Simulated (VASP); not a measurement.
Runs of VASP 6.6.1 on LiAlH4. The structure is tetragonal, space group P4/mmm (No. 123). The conventional cell has a = 3.322 Å, b = 3.322 Å, c = 5.775 Å, α = 90.00°, β = 90.00°, γ = 90.00°. Around Li (site symmetry 4/mmm) lie 8 H at 2.61 Å. Around Al (site symmetry 4/mmm) lie 6 H at 1.66 to 1.75 Å. Around H (site symmetry 4mm) lie 1 Al at 1.75 Å. H (site symmetry mmm) is surrounded by 2 Al at 1.66 Å. The cell was built by a generator and needn't be a form met in nature.

```csv
task,level,potentials or basis,cell,k mesh,cutoff (eV),smearing,gap on the mesh (eV),pressure (GPa),relaxed volume (Å³/atom),largest force (eV/Å)
single point,PBE,"VASP PAW PBE potentials, release 64 (Li_sv, Al, H)",as given,8 × 8 × 5,520,fermi-dirac 0.05 eV,2.04,-,-,0.01
relaxation of cell and atoms,PBE,"VASP PAW PBE potentials, release 64 (Li_sv, Al, H_h)",relaxed,6 × 6 × 4,900,fermi-dirac 0.05 eV,1.84,0.0,10.59,-
relaxation of cell and atoms,RPBE,"VASP PAW PBE potentials, release 64 (Li_sv, Al, H)",relaxed,8 × 8 × 5,600,gaussian 0.05 eV,2.26,0.0,10.85,0.01
relaxation of cell and atoms,AM05,"VASP PAW PBE potentials, release 64 (Li_sv, Al, H)",relaxed,6 × 6 × 4,600,fermi-dirac 0.05 eV,1.69,0.0,10.63,0.01
relaxation of cell and atoms,BLYP,"VASP PAW PBE potentials, release 64 (Li_sv, Al, H)",relaxed,6 × 6 × 4,600,fermi-dirac 0.05 eV,2.28,0.0,10.76,-
relaxation of cell and atoms,PBE,"VASP PAW PBE potentials, release 64 (Li_GW, Al_GW, H_GW)",relaxed,6 × 6 × 4,900,fermi-dirac 0.05 eV,1.84,0.0,10.62,-
relaxation of cell and atoms,RPBE+D3(BJ),"VASP PAW PBE potentials, release 64 (Li_sv, Al, H)",relaxed,6 × 6 × 4,600,fermi-dirac 0.05 eV,(b),0.0,8.87,-
relaxation of cell and atoms,revPBE,"VASP PAW PBE potentials, release 64 (Li_sv, Al, H)",relaxed,6 × 6 × 4,600,fermi-dirac 0.05 eV,2.06,0.0,10.82,0.01
relaxation of cell and atoms,PBE,"VASP PAW PBE potentials, release 64 (Li_sv, Al, H)",relaxed,8 × 8 × 5,600,gaussian 0.05 eV,2.10,-0.1,10.62,0.01
relaxation of cell and atoms,PBE,"VASP PAW PBE potentials, release 54 (Li_sv, Al, H)",relaxed,6 × 6 × 4,900,fermi-dirac 0.05 eV,1.84,0.0,10.62,-
relaxation of cell and atoms,PBE,"VASP PAW PBE potentials, release 54 (Li, Al, H)",relaxed,6 × 6 × 4,900,fermi-dirac 0.05 eV,1.84,0.0,10.62,-
relaxation of cell and atoms,RPBE,"VASP PAW PBE potentials, release 64 (Li_sv, Al, H)",relaxed,6 × 6 × 4,600,fermi-dirac 0.05 eV,2.09,0.0,(a),-
```

Alike in all rows: no spin polarisation.

Problem. Estimate the missing entries.

Solution. (a) 10.87; (b) 1.63.

Caveats: the cutoff is under 1.25 times the usual one of these potentials, so pressure, stress and relaxed cells hold a basis-set (Pulay) error (some runs); the PAW data sets were made with another functional, which shifts forces and pressure a little (some runs); an odd mesh through Γ misses points on the zone boundary, where band edges often lie (some runs); the volume moved by over 15 % at a fixed basis, so the end points are rough (some runs).

Not every run made on this cell is shown here.

Wall-clock times with 6 atoms in the input: PBE single point, 26 s; PBE cell relaxation (5 runs), 23 to 46 s each; revPBE cell relaxation, 40 s; AM05 cell relaxation, 52 s; BLYP cell relaxation, 81 s; RPBE cell relaxation (2 runs), 79 s to 2.4 min each; RPBE+D3(BJ) cell relaxation, 3.4 min. They ran on one MPI rank of Intel Xeon Platinum 8175M (Skylake/Cascade Lake) or Intel Xeon Platinum 8488C (Sapphire Rapids). Launch command: `mpirun -np 1 vasp_std > vasp.out`. This isn't a like-for-like benchmark. The hosts were shared with other jobs.
